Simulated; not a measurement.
CSnHF, SiSnHF, GeSnHF: one prototype (chair-type functionalised monolayer), with C, Si, Ge on the same site. Each was relaxed with r2SCAN, and the gaps are read on those cells (d direct, i indirect). All cells are spin-unpolarised, without nuclear motion, and some may be hypothetical.

```csv
compound,a (Å),"gap, PBE (eV)","gap, r2SCAN (eV)","gap, PBE0 (eV)"
CSnHF,3.605,1.96 d (Γ),2.28 d (Γ),3.54 d (Γ)
SiSnHF,4.353,0.95 d (Γ),1.21 d (Γ),2.24 d (Γ)
GeSnHF,4.421,0.32 d (Γ),0.58 d (Γ),1.53 d (Γ)
```

From CSnHF to SiSnHF, a changes by +0.748 Å and the r2SCAN gap by -1.07 eV. From SiSnHF to GeSnHF, a changes by +0.068 Å and the r2SCAN gap by -0.63 eV.

Spin-orbit coupling is left out, which matters wherever the heavy atoms make up the band edges.

The meshes of the hybrids are coarse, so their gaps aren't converged to the digits shown.

For some runs the program warns that the potential is rough where the density is thin, which bears on empty states near the vacuum.

Timing: 15 timed runs behind this (inputs of 4 atoms) took 7.4 s to 9.1 min of wall time each (median 26 s), on 4 threads of AMD EPYC 7R43 (Zen 3) or Arm Neoverse V2. The hosts were shared, and the program was a development build.
